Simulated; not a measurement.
These are results of an electronic-structure code, DFT PBE, scalar-relativistic, plane waves, PAW, and for the lanthanide a 4f-in-core norm-conserving potential, not measurements. All cells share a 630 eV cutoff and Γ-centred k meshes spaced about 0.3 Å⁻¹ or finer (0.25 for metals, 2π included). No spin polarisation in the final relaxations.

All energies are static (0 K, no zero-point motion). All come from trial cells, and lower structures may exist.

Question: Order these relaxed structures of DyI₃ by energy, lowest first, with the energy over the lowest of them.
A.

```xyz
8
Lattice="8.5261 0.0000 0.0000 0.0000 8.5261 0.0000 0.0000 0.0000 6.0299" Properties=species:S:1:pos:R:3 pbc="T T T"
Dy    0.0000    4.2631    0.0052
Dy    4.2631    0.0000    6.0247
I     6.3946    6.3946    0.0000
I     2.1315    2.1315    0.0000
I     6.3946    2.1315    0.0000
I     2.1315    6.3946    0.0000
I     0.0000    4.2631    3.0181
I     4.2631    0.0000    3.0117
```

B.

```xyz
4
Lattice="8.0271 0.0000 0.0000 -4.0136 6.9517 0.0000 0.0000 0.0000 3.9867" Properties=species:S:1:pos:R:3 pbc="T T T"
Dy    0.0000    0.0000    0.0000
I    -1.1567    2.0034    1.9934
I     2.8569    4.9483    1.9934
I     2.3133    0.0000    1.9934
```

Answer: B (0 meV/atom), A (97 meV/atom). Forms: B P-62m; A P4/nmm. Counting I atoms around Dy (those within 1.25 times the shortest such distance or 1.15 times the sum of covalent radii, 1.27 where that leaves under three): B has Dy 6; A has Dy 6.

No dispersion correction is applied, so the spacing and binding between layers, chains or molecules are poorly described (P-62m), and this can change margins and order among such cells. These runs have no spin–orbit coupling, which can matter for I. With atoms moved at random, P4/nmm (by 27 meV/atom) fell into a lower structure. The P-62m cell has imaginary phonons, to 11i cm⁻¹.

Some types were kept out of the candidates beforehand, so the set may lack a known form.

The lanthanide is trivalent by construction, without f bands, f moments or other valences.

Run times: 4 of the runs behind this (PBE cell relaxation; inputs of 4 to 8 atoms) took 2 to 12 min of wall time each, on one thread of Arm Neoverse V2. Launch command: `dft run input.yaml --threads 1 --pin off --max-ram 2816MiB --backend cpu --events-out ev --progress --plain --runs-dir out`. The hosts were shared, and the program was a development build.
